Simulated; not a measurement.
# Mo/AlN/Mo: conductance against the thickness of the layer, part 4 of 6

How fast does the current through Mo/AlN/Mo fall with each added layer? Both electrodes are Mo bcc(001); the barrier is AlN zinc blende(001) (N and N faces). In the first transport cell, after relaxation, the nearest pair of electrode and barrier is Mo–N at 2.11 Å, at a slant, at the lower face and Mo–N at 2.16 Å, at a slant, at the upper one. All share a net of side 3.15 Å, which strains the lower electrode by +0.0 % and the barrier by +1.2 %, against typed lattice constants near PBE's. The first steps treat the bulk electrodes alone.

PBE DFT, plane waves, PAW files (the session's first sound run).

So far, transmission at the Fermi level (a spin, zone mean): step 4 (T(E) of the junction) 7.8e-4. Also channels of the lower lead: step 4 1.62.

## 5. Conductance on a fine mesh, atomic planes in the barrier 5, gap between the electrodes 7.3 Å

Level of this step: PBE DFT, plane waves, PAW files; ballistic transmission by layer matching between semi-infinite leads.

System of this step: Mo/AlN/Mo. The cell holds 27 atoms: 22 Mo, 3 N and 2 Al. Its edges and angles: a = 3.150 Å, b = 3.150 Å, c = 53.016 Å, α = 90.0°, β = 90.0°, γ = 90.0°. Regions: left electrode, 11 atoms (11 Mo); barrier, 5 atoms (3 N and 2 Al); right electrode, 11 atoms (11 Mo). Vacuum lies along c.

The conductance needs T(E) within ten thermal energies of the Fermi level, on steps under 1.5 kT, and a finer mesh (26×26), since the current can rest on few wavevectors.

input.yaml reads:

```yaml
crystal:
  lattice:
    - [3.15, 0.0, 0.0]
    - [0.0, 3.15, 0.0]
    - [0.0, 0.0, 53.016209663]
  atoms:
    - { symbol: Mo, position: [0.0, 0.0, 0.1320350897] }
    - { symbol: Mo, position: [0.5, 0.5, 0.1619053376] }
    - { symbol: Mo, position: [0.0, 0.0, 0.1917755854] }
    - { symbol: Mo, position: [0.5, 0.5, 0.2216458333] }
    - { symbol: Mo, position: [0.0, 0.0, 0.2515160811] }
    - { symbol: Mo, position: [0.5, 0.5, 0.281386329] }
    - { symbol: Mo, position: [0.0, 0.0, 0.3112565769] }
    - { symbol: Mo, position: [0.5, 0.5, 0.3411268247] }
    - { symbol: Mo, position: [0.0, 0.0, 0.3709970726] }
    - { symbol: Mo, position: [0.5, 0.5, 0.4008673204] }
    - { symbol: Mo, position: [0.0, 0.0, 0.4311573469] }
    - { symbol: "N", position: [0.5, 0.0, 0.4576129508] }
    - { symbol: Al, position: [0.5, 0.5, 0.4775866128] }
    - { symbol: "N", position: [0.0, 0.5, 0.4984158167] }
    - { symbol: Al, position: [0.0, 0.0, 0.5187514939] }
    - { symbol: "N", position: [0.5, 0.0, 0.5410411034] }
    - { symbol: Mo, position: [0.0, 0.0, 0.5688394975] }
    - { symbol: Mo, position: [0.5, 0.5, 0.5991326796] }
    - { symbol: Mo, position: [0.0, 0.0, 0.6290029274] }
    - { symbol: Mo, position: [0.5, 0.5, 0.6588731753] }
    - { symbol: Mo, position: [0.0, 0.0, 0.6887434231] }
    - { symbol: Mo, position: [0.5, 0.5, 0.718613671] }
    - { symbol: Mo, position: [0.0, 0.0, 0.7484839189] }
    - { symbol: Mo, position: [0.5, 0.5, 0.7783541667] }
    - { symbol: Mo, position: [0.0, 0.0, 0.8082244146] }
    - { symbol: Mo, position: [0.5, 0.5, 0.8380946624] }
    - { symbol: Mo, position: [0.0, 0.0, 0.8679649103] }
kpoints:
  mp_grid: { grid: [8, 8, 1] }
scf:
  occupations: { method: fermi_dirac, width: 0.1 }
  max_iter: 150
hamiltonian:
  xc: pbe
output:
  transmission:
    kmesh: [26, 26]
    e_range: [-0.26, 0.27]
    de: 0.0375
    leads: [[4, 5], [21, 22]]
```

Command:

```
$ dft run input.yaml --threads 4 --pin off --max-ram 12288MiB --backend cpu --events-out ev --progress --plain --runs-dir out
```

Numbers of over 12 decimals in the logs are rounded to 6 here.

What it wrote:

```text
[...]
Crystal: 27 atoms, lattice volume = 526.053 Å³
Basis set: ecut = 420 eV, 10345 PW (Γ)
Bands: 198, of which v1, the nominal top of the filled ones, is band 165 counted from 1 (164 counted from 0)
Symmetry: 4 space group operations
[...]
k-points: 25 of 64
[...]
SCF iter   1: F=—  HF=-111259.391451 eV  |F-HF|=—  |Δ(HF+E_count)|=         —  Δρ=1.31e-2  dr2=5.15e1  ethr=1.77e-3  ⟨swp⟩=8.4  Hψ=21710  notcnv=0
[...]
SCF iter  10: F=-111258.977310 eV  HF=-111258.977310 eV  |F-HF|=6.93e-9  |Δ(HF+E_count)|=   1.28e-8  Δρ=1.09e-6  dr2=1.41e-8  ethr=3.04e-11  ⟨swp⟩=7.7  Hψ=12156  notcnv=0
SCF 1 converged in 10 iterations: F = -111258.977310 eV  dr2 = 1.41e-8
[...]
transmission: 980 of 9800 steps passed
transmission: 1960 of 9800 steps passed
[...]
transmission: 9800 of 9800 steps passed
SCF converged after 10 iterations
Free energy (F): -111258.977310 eV
[...]
Internal energy: -111258.383802 eV  (E = F + TS)
E sigma→0 (E₀):  -111258.680556 eV
Entropy (-TS):   -0.593508 eV (-21.982 meV/atom)
Fermi energy:    13.630112 eV
[...]
--- Band table (eV; the first three rows and the last of 25) ---
  k-point 0: bands = [... 161 lower, 13.0630, 13.0741, 13.3743, 13.4354, 13.4808, 13.5297, 13.5341, 13.5434, ... 29 higher]
  k-point 1: bands = [... 161 lower, 13.4693, 13.4851, 13.4856, 13.4873, 13.5233, 13.6081, 13.6559, 13.6782, ... 29 higher]
  k-point 2: bands = [... 161 lower, 13.2793, 13.4922, 13.5003, 13.5652, 13.6542, 14.0147, 14.0163, 14.0175, ... 29 higher]
  k-point 24: bands = [... 161 lower, 14.7237, 15.2125, 15.2147, 15.2814, 15.4251, 15.4307, 15.4397, 15.4419, ... 29 higher]
--- Transmission ---
  basis      : 89 plane waves across, 50 finite elements along
  points     : 196, standing for a mesh of 26 x 26
  filling    : by the input's occupations and mesh, since the crystals that have channels conduct as metals do. If one of these is a semiconductor, that mesh has misplaced its level
[...]
filled         : 20.5 meV under the level at which it is neutral
    channels       : 1.606509e0 a spin
    conductance    : 1.2488e15 S/m² at 300 K; may be off by some 0.0 % by where its bands' edges are placed, 4.5 % from the k-mesh, 0.1 % from the distance to neutral
    slowest decay  : 0.0099 /Å at (0.2308, 0.1923)
[...]
filled         : 31.4 meV under the level at which it is neutral
    channels       : 1.612426e0 a spin
[...]
slowest decay  : 0.0651 /Å at (0.4615, 0.1923)
  junction   : crystal 0 to crystal 1, 14.82 to 38.00 Å
    transmission   : 5.251743e-2 a spin
    conductance    : 4.0717e13 S/m² at 300 K (3.2281e13 on every other point, 4.0566e13 on every other energy)
    error estimate : 0.4 % from the energy spacing and 3.1 % from band edges of the leads and from resonances (wavevectors taken as independent; lower de), 35.2 % from the k-mesh, 56.6 % from the steps of its leads' Hamiltonians or their offsets (lay more layers), 1.6 % from the distance to neutral
    resistance     : 2.3758e-2 Ω µm² beyond half of each lead's own
```

Wall time 9.7 min (4 threads of Arm Neoverse V1, shared host); peak memory 3.2 GiB.

This step gave:

```
free energy                                         : -111258.9773 eV
Fermi energy                                        : 13.63 eV
transmission at the Fermi level (a spin, zone mean) : 0.05252
channels of the lower lead                          : 1.607
channels of the upper lead                          : 1.612
ballistic conductance of the lower lead             : 1.25e15 S/m²
potential step in the upper lead                    : 24 meV
ballistic conductance of the upper lead             : 1.25e15 S/m²
junction conductance                                : 4.07e13 S/m²
error estimates by source, in the log's order       : 0.4, 3.1, 35.2, 56.6, 1.6 %
resistance-area product beyond the leads            : 0.02376 Ω um²
```

One spin. Table of transmission, zone mean by energy, zero at the Fermi level:

```csv
energy (eV),"transmission, zone mean"
-0.260,0.0304
-0.223,0.0349
-0.185,0.0405
-0.147,0.0482
-0.110,0.0481
-0.072,0.0520
-0.035,0.0495
0.003,0.0525
0.040,0.0536
0.077,0.0561
0.115,0.0531
0.152,0.0498
0.190,0.0470
0.228,0.0469
0.265,0.0408
```

One spin. The open channels, zone mean by energy, zero at the Fermi level:

```csv
energy (eV),lower lead,upper lead
-0.260,1.52,1.49
-0.223,1.56,1.52
-0.185,1.58,1.58
-0.147,1.61,1.58
-0.110,1.60,1.60
-0.072,1.61,1.59
-0.035,1.59,1.59
0.003,1.61,1.61
0.040,1.58,1.58
0.077,1.56,1.55
0.115,1.66,1.66
0.152,1.72,1.70
0.190,1.84,1.81
0.228,1.87,1.86
0.265,2.01,1.90
```

Transmission over k1 and k2. At 0.0025 eV from the Fermi level; zeros and values more than six decades under the largest are shown at that floor.

log10 of the mean of each cell; the least values stand at a floor. Values, 12 rows by 16 columns:
```
-1.4 -2.1 -3.0 -6.1 -6.1 -3.9 -1.8 -1.8 -1.7 -1.8 -2.0 -4.7 -6.1 -6.1 -2.7 -1.8
-1.9 -2.5 -3.6 -6.1 -6.1 -6.1 -2.6 -1.6 -1.3 -1.9 -3.5 -6.1 -6.1 -6.1 -3.1 -2.3
-6.1 -6.1 -6.1 -6.1 -6.1 -3.7 -1.9 -0.4 -0.3 -0.8 -3.4 -4.5 -6.1 -6.1 -6.1 -6.1
-2.7 -3.0 -6.1 -3.6 -2.9 -2.7 -1.1 -0.2 -0.5 -0.4 -2.2 -2.6 -3.1 -6.1 -3.6 -2.9
-1.8 -1.9 -1.9 -3.0 -2.8 -2.4 -0.8 -0.4 -0.5 -0.5 -1.3 -2.6 -2.9 -2.8 -1.8 -1.9
-1.7 -1.9 -2.2 -3.1 -3.2 -2.4 -0.8 -0.4 -0.4 -0.5 -1.1 -2.9 -3.3 -2.6 -2.0 -1.8
-1.7 -1.8 -1.9 -3.0 -3.1 -2.2 -0.8 -0.4 -0.4 -0.5 -1.2 -2.7 -3.2 -2.5 -1.8 -1.8
-2.1 -2.2 -2.4 -3.2 -2.6 -2.6 -0.9 -0.3 -0.6 -0.4 -1.5 -2.5 -2.7 -3.4 -2.2 -2.2
-3.6 -6.1 -6.1 -6.1 -4.0 -2.9 -1.5 -0.3 -0.4 -0.6 -2.7 -3.1 -6.1 -6.1 -6.1 -6.1
-6.1 -6.1 -6.1 -6.1 -6.1 -4.6 -2.2 -0.8 -0.6 -1.1 -4.0 -5.4 -6.1 -6.1 -6.1 -6.1
-1.5 -2.1 -3.1 -6.1 -6.1 -4.7 -2.2 -2.0 -1.8 -2.0 -2.6 -5.4 -6.1 -6.1 -2.7 -1.9
-1.4 -2.1 -2.9 -6.1 -4.8 -3.5 -1.6 -1.8 -1.7 -1.7 -1.8 -3.8 -6.1 -6.1 -2.7 -1.7
```
Columns: k1 (b1) from -0.5 to 0.462; rows upwards: k2 (b2) from -0.5 to 0.462.

G = 4.1e13 S/m² (1/G = 0.0246 Ω µm²). The largest error estimate is 57 %, from the leads' potential steps. In the worse lead the potential repeats within 55 meV, which the program flags as too much for a lead, so G carries that doubt. By hand, Landauer's formula with T at one energy: G = (e²/h) ΣT / A = 3.874e-5 S × 0.105 / 9.922 Å² = 4.1e13 S/m², with T summed over both spins. The printed value averages T over the Fermi window and is 0.99 times this.

## 6. Conductance on a fine mesh, atomic planes in the barrier 7, gap between the electrodes 9.48 Å

System of this step: Mo/AlN/Mo. The cell holds 29 atoms: 22 Mo, 4 N and 3 Al. Cell: a = 3.150 Å, b = 3.150 Å, c = 55.193 Å, α = 90.0°, β = 90.0°, γ = 90.0°. Regions: left electrode, 11 atoms (11 Mo); barrier, 7 atoms (4 N and 3 Al); right electrode, 11 atoms (11 Mo). Vacuum lies along c.

Barrier layers are added or taken out in the middle, and the relaxed faces stay.

input.yaml reads:

```yaml
crystal:
  lattice:
    - [3.15, 0.0, 0.0]
    - [0.0, 3.15, 0.0]
    - [0.0, 0.0, 55.1932098943]
  atoms:
    - { symbol: Mo, position: [0.0, 0.0, 0.1268271951] }
    - { symbol: Mo, position: [0.5, 0.5, 0.155519263] }
    - { symbol: Mo, position: [0.0, 0.0, 0.1842113308] }
    - { symbol: Mo, position: [0.5, 0.5, 0.2129033986] }
    - { symbol: Mo, position: [0.0, 0.0, 0.2415954665] }
    - { symbol: Mo, position: [0.5, 0.5, 0.2702875343] }
    - { symbol: Mo, position: [0.0, 0.0, 0.2989796022] }
    - { symbol: Mo, position: [0.5, 0.5, 0.32767167] }
    - { symbol: Mo, position: [0.0, 0.0, 0.3563637379] }
    - { symbol: Mo, position: [0.5, 0.5, 0.3850558057] }
    - { symbol: Mo, position: [0.0, 0.0, 0.4141510947] }
    - { symbol: "N", position: [0.5, 0.0, 0.4395632033] }
    - { symbol: Al, position: [0.5, 0.5, 0.4587490389] }
    - { symbol: "N", position: [0.0, 0.5, 0.4787566711] }
    - { symbol: Al, position: [0.0, 0.0, 0.4983026216] }
    - { symbol: "N", position: [0.5, 0.0, 0.518187866] }
    - { symbol: Al, position: [0.5, 0.5, 0.5377335048] }
    - { symbol: "N", position: [0.0, 0.5, 0.5591439394] }
    - { symbol: Mo, position: [0.5, 0.5, 0.5858458741] }
    - { symbol: Mo, position: [0.0, 0.0, 0.6149441943] }
    - { symbol: Mo, position: [0.5, 0.5, 0.6436362621] }
    - { symbol: Mo, position: [0.0, 0.0, 0.67232833] }
    - { symbol: Mo, position: [0.5, 0.5, 0.7010203978] }
    - { symbol: Mo, position: [0.0, 0.0, 0.7297124657] }
    - { symbol: Mo, position: [0.5, 0.5, 0.7584045335] }
    - { symbol: Mo, position: [0.0, 0.0, 0.7870966014] }
    - { symbol: Mo, position: [0.5, 0.5, 0.8157886692] }
    - { symbol: Mo, position: [0.0, 0.0, 0.844480737] }
    - { symbol: Mo, position: [0.5, 0.5, 0.8731728049] }
kpoints:
  mp_grid: { grid: [8, 8, 1] }
scf:
  occupations: { method: fermi_dirac, width: 0.1 }
  max_iter: 150
hamiltonian:
  xc: pbe
output:
  transmission:
    kmesh: [26, 26]
    e_range: [-0.26, 0.27]
    de: 0.0375
    leads: [[4, 5], [23, 24]]
```

What it wrote:

```text
[...]
Crystal: 29 atoms, lattice volume = 547.655 Å³
Basis set: ecut = 420 eV, 10769 PW (Γ)
Bands: 203, of which v1, the nominal top of the filled ones, is band 169 counted from 1 (168 counted from 0)
Symmetry: 4 space group operations
[...]
k-points: 25 of 64
[...]
SCF iter   1: F=—  HF=-112183.615802 eV  |F-HF|=—  |Δ(HF+E_count)|=         —  Δρ=1.32e-2  dr2=5.94e1  ethr=1.77e-3  ⟨swp⟩=8.4  Hψ=22273  notcnv=0
[...]
SCF iter  10: F=-112183.179991 eV  HF=-112183.179991 eV  |F-HF|=8.99e-9  |Δ(HF+E_count)|=   1.38e-8  Δρ=1.09e-6  dr2=1.53e-8  ethr=2.97e-11  ⟨swp⟩=7.7  Hψ=12701  notcnv=0
SCF 1 converged in 10 iterations: F = -112183.179991 eV  dr2 = 1.53e-8
[...]
transmission: 961 of 9604 steps passed
transmission: 1921 of 9604 steps passed
[...]
transmission: 9604 of 9604 steps passed
SCF converged after 10 iterations
Free energy (F): -112183.179991 eV
[...]
Internal energy: -112182.586045 eV  (E = F + TS)
E sigma→0 (E₀):  -112182.883018 eV
Entropy (-TS):   -0.593946 eV (-20.481 meV/atom)
Fermi energy:    13.432511 eV
[...]
--- Band table (eV; the first three rows and the last of 25) ---
  k-point 0: bands = [... 165 lower, 12.8659, 12.9162, 13.1295, 13.2389, 13.2826, 13.3322, 13.3366, 13.3462, ... 30 higher]
  k-point 1: bands = [... 165 lower, 13.2717, 13.2821, 13.2879, 13.2897, 13.2967, 13.4105, 13.4590, 13.4878, ... 30 higher]
  k-point 2: bands = [... 165 lower, 13.0820, 13.3025, 13.3390, 13.3686, 13.4217, 13.8175, 13.8187, 13.8200, ... 30 higher]
  k-point 24: bands = [... 165 lower, 14.5209, 15.0149, 15.0170, 15.0485, 15.1978, 15.2276, 15.2332, 15.2422, ... 30 higher]
--- Transmission ---
  basis      : 89 plane waves across, 49 finite elements along
  points     : 196, standing for a mesh of 26 x 26
[...]
filled         : 20.4 meV under the level at which it is neutral
    channels       : 1.606509e0 a spin
[...]
slowest decay  : 0.0099 /Å at (0.2308, 0.1923)
[...]
filled         : 31.5 meV under the level at which it is neutral
    channels       : 1.612426e0 a spin
[...]
slowest decay  : 0.0651 /Å at (0.4615, 0.1923)
  junction   : crystal 0 to crystal 1, 14.82 to 40.18 Å
    transmission   : 3.406477e-3 a spin
[...]
resistance     : 3.7997e-1 Ω µm² beyond half of each lead's own
```

Run time: 11 min. Hardware: 4 threads; peak memory 3.4 GiB; 31 min of CPU time.

This step gave:

```
free energy                                         : -112183.1800 eV
Fermi energy                                        : 13.43 eV
transmission at the Fermi level (a spin, zone mean) : 0.003406
potential step in the upper lead                    : 24.1 meV
junction conductance                                : 2.63e12 S/m²
error estimates by source, in the log's order       : 3.1, 1.6, 61.1, 106, 8.8 %
resistance-area product beyond the leads            : 0.3800 Ω um²
```

One spin. The transmission, zone mean by energy, zero at the Fermi level:

| energy (eV) | transmission, zone mean |
| --- | --- |
| -0.260 | 0.00199 |
| -0.223 | 0.00219 |
| -0.185 | 0.00231 |
| -0.147 | 0.00250 |
| -0.110 | 0.00268 |
| -0.072 | 0.00334 |
| -0.035 | 0.00410 |
| 0.003 | 0.00341 |
| 0.040 | 0.00260 |
| 0.077 | 0.00320 |
| 0.115 | 0.00374 |
| 0.152 | 0.00252 |
| 0.190 | 0.00251 |
| 0.228 | 0.00260 |
| 0.265 | 0.00264 |

One spin. Open channels, zone mean against energy, zero at the Fermi level:

| energy (eV) | lower lead | upper lead |
| --- | --- | --- |
| -0.260 | 1.52 | 1.49 |
| -0.223 | 1.56 | 1.52 |
| -0.185 | 1.58 | 1.58 |
| -0.147 | 1.61 | 1.58 |
| -0.110 | 1.60 | 1.60 |
| -0.072 | 1.61 | 1.59 |
| -0.035 | 1.59 | 1.59 |
| 0.003 | 1.61 | 1.61 |
| 0.040 | 1.58 | 1.58 |
| 0.077 | 1.56 | 1.55 |
| 0.115 | 1.66 | 1.66 |
| 0.152 | 1.72 | 1.70 |
| 0.190 | 1.84 | 1.81 |
| 0.228 | 1.87 | 1.85 |
| 0.265 | 2.01 | 1.90 |

Transmission over k1 and k2. At 0.0025 eV from the Fermi level; zeros and values more than six decades under the largest are shown at that floor.

log10 of the mean of each cell; the least values stand at a floor. Values, 12 rows by 16 columns:
```
-2.1 -2.6 -4.2 -6.9 -6.9 -5.1 -2.6 -2.4 -2.5 -2.4 -3.0 -5.9 -6.9 -6.9 -3.3 -2.3
-2.6 -2.8 -4.1 -6.9 -6.9 -6.9 -3.8 -3.1 -3.0 -3.3 -4.3 -6.9 -6.9 -6.9 -3.3 -2.7
-6.9 -6.9 -6.9 -6.9 -6.9 -4.6 -3.3 -1.5 -1.4 -1.9 -4.4 -5.4 -6.9 -6.9 -6.9 -6.9
-3.3 -3.5 -6.9 -5.6 -4.0 -3.5 -2.7 -1.4 -1.6 -1.7 -3.7 -3.5 -4.5 -6.9 -4.0 -3.4
-3.2 -3.3 -3.2 -3.5 -3.9 -3.3 -2.3 -2.0 -2.3 -2.0 -2.6 -3.5 -4.1 -3.2 -3.4 -3.2
-3.1 -3.2 -2.9 -3.4 -4.7 -3.4 -1.9 -1.7 -1.7 -1.7 -2.2 -4.0 -4.2 -3.0 -3.1 -3.1
-3.1 -3.3 -2.9 -3.3 -4.3 -3.2 -2.0 -1.8 -2.0 -1.8 -2.3 -3.7 -4.1 -2.9 -3.1 -3.2
-3.0 -3.2 -4.1 -4.1 -3.8 -3.4 -2.5 -1.7 -2.0 -1.9 -3.2 -3.5 -4.1 -4.1 -3.6 -3.1
-4.1 -6.9 -6.9 -6.9 -4.9 -3.8 -3.0 -1.3 -1.4 -1.6 -3.9 -3.9 -6.9 -6.9 -6.9 -6.9
-6.9 -6.9 -6.9 -6.9 -6.9 -5.7 -3.6 -2.1 -1.9 -2.5 -5.0 -6.5 -6.9 -6.9 -6.9 -6.9
-2.2 -2.5 -3.9 -6.9 -6.9 -5.9 -2.9 -2.5 -2.6 -2.5 -3.6 -6.6 -6.9 -6.9 -3.1 -2.4
-2.1 -2.7 -3.9 -6.9 -6.8 -4.9 -2.7 -2.6 -2.5 -2.7 -2.9 -5.5 -6.9 -6.9 -3.4 -2.4
```
Columns: k1 (b1) from -0.5 to 0.462; rows upwards: k2 (b2) from -0.5 to 0.462.

G = 2.6e12 S/m² (1/G = 0.381 Ω µm²), 0.064 times the step before of this kind. The largest error estimate is 106 %, from the leads' potential steps. In the worse lead the potential repeats within 55 meV, which the program flags as too much for a lead, so G carries that doubt.

## 7. Conductance, 31 atoms

System of this step: Mo/AlN/Mo. The cell holds 31 atoms: 22 Mo, 5 N and 4 Al. Its edges and angles: a = 3.150 Å, b = 3.150 Å, c = 57.370 Å, α = 90.0°, β = 90.0°, γ = 90.0°. Regions: left electrode, 11 atoms (11 Mo); barrier, 9 atoms (5 N and 4 Al); right electrode, 11 atoms (11 Mo). Vacuum lies along c.

Barrier layers are added or taken out in the middle, and the relaxed faces stay.

input.yaml reads:

```yaml
crystal:
  lattice:
    - [3.15, 0.0, 0.0]
    - [0.0, 3.15, 0.0]
    - [0.0, 0.0, 57.3702101257]
  atoms:
    - { symbol: Mo, position: [0.0, 0.0, 0.1220145435] }
    - { symbol: Mo, position: [0.5, 0.5, 0.149617847] }
    - { symbol: Mo, position: [0.0, 0.0, 0.1772211506] }
    - { symbol: Mo, position: [0.5, 0.5, 0.2048244541] }
    - { symbol: Mo, position: [0.0, 0.0, 0.2324277576] }
    - { symbol: Mo, position: [0.5, 0.5, 0.2600310611] }
    - { symbol: Mo, position: [0.0, 0.0, 0.2876343646] }
    - { symbol: Mo, position: [0.5, 0.5, 0.3152376681] }
    - { symbol: Mo, position: [0.0, 0.0, 0.3428409717] }
    - { symbol: Mo, position: [0.5, 0.5, 0.3704442752] }
    - { symbol: Mo, position: [0.0, 0.0, 0.398435499] }
    - { symbol: "N", position: [0.5, 0.0, 0.4228833064] }
    - { symbol: Al, position: [0.5, 0.5, 0.4413411061] }
    - { symbol: "N", position: [0.0, 0.5, 0.4605895182] }
    - { symbol: Al, position: [0.0, 0.0, 0.4793937677] }
    - { symbol: "N", position: [0.5, 0.0, 0.4985425783] }
    - { symbol: Al, position: [0.5, 0.5, 0.5173402948] }
    - { symbol: "N", position: [0.0, 0.5, 0.5364709632] }
    - { symbol: Al, position: [0.0, 0.0, 0.5552749129] }
    - { symbol: "N", position: [0.5, 0.0, 0.5758728958] }
    - { symbol: Mo, position: [0.0, 0.0, 0.6015615849] }
    - { symbol: Mo, position: [0.5, 0.5, 0.6295557248] }
    - { symbol: Mo, position: [0.0, 0.0, 0.6571590283] }
    - { symbol: Mo, position: [0.5, 0.5, 0.6847623319] }
    - { symbol: Mo, position: [0.0, 0.0, 0.7123656354] }
    - { symbol: Mo, position: [0.5, 0.5, 0.7399689389] }
    - { symbol: Mo, position: [0.0, 0.0, 0.7675722424] }
    - { symbol: Mo, position: [0.5, 0.5, 0.7951755459] }
    - { symbol: Mo, position: [0.0, 0.0, 0.8227788494] }
    - { symbol: Mo, position: [0.5, 0.5, 0.850382153] }
    - { symbol: Mo, position: [0.0, 0.0, 0.8779854565] }
kpoints:
  mp_grid: { grid: [8, 8, 1] }
scf:
  occupations: { method: fermi_dirac, width: 0.1 }
  max_iter: 150
hamiltonian:
  xc: pbe
output:
  transmission:
    kmesh: [26, 26]
    e_range: [-0.26, 0.27]
    de: 0.0375
    leads: [[4, 5], [25, 26]]
```

What it wrote:

```text
[...]
Crystal: 31 atoms, lattice volume = 569.256 Å³
Basis set: ecut = 420 eV, 11183 PW (Γ)
Bands: 207, of which v1, the nominal top of the filled ones, is band 173 counted from 1 (172 counted from 0)
Symmetry: 4 space group operations
[...]
k-points: 25 of 64
[...]
channels       : 1.606509e0 a spin
[...]
slowest decay  : 0.0099 /Å at (0.2308, 0.1923)
[...]
filled         : 31.5 meV under the level at which it is neutral
    channels       : 1.612426e0 a spin
[...]
slowest decay  : 0.0651 /Å at (0.4615, 0.1923)
  junction   : crystal 0 to crystal 1, 14.82 to 42.36 Å
    transmission   : 1.109735e-3 a spin
[...]
resistance     : 1.0803e0 Ω µm² beyond half of each lead's own
[key lines of the parts left out:]
SCF converged after 10 iterations
Free energy (F): -113107.384520 eV
Fermi energy:    13.250141 eV
```

Elapsed: 12 min, on 4 threads; peak memory 3.6 GiB.

One spin. Transmission, zone mean against energy, zero at the Fermi level:

| energy (eV) | transmission, zone mean |
| --- | --- |
| -0.260 | 0.00174 |
| -0.223 | 0.00180 |
| -0.185 | 0.00189 |
| -0.147 | 0.00190 |
| -0.110 | 0.0018 |
| -0.072 | 0.00167 |
| -0.035 | 0.00131 |
| 0.003 | 0.00111 |
| 0.040 | 9.4e-4 |
| 0.077 | 9.1e-4 |
| 0.115 | 8.6e-4 |
| 0.152 | 7.8e-4 |
| 0.190 | 7.4e-4 |
| 0.228 | 7.7e-4 |
| 0.265 | 6.7e-4 |

G = 9.2e11 S/m² (1/G = 1.08 Ω µm²), 0.35 times the step before of this kind. The largest error estimate is 70 %, from the leads' potential steps. In the worse lead the potential repeats within 55 meV, which the program flags as too much for a lead, so G carries that doubt.

(Part 4 of 6 ends here.)

[Logs are printed without paths, hosts, clocks, repeated set-up lines and the standing remarks that a program may print on its own settings, such as how far it seeks lower states.]

[Hosts, paths, dates, database ids (printed as entryN), source tags and the programs' standing remarks are cut or masked in the printed files.]
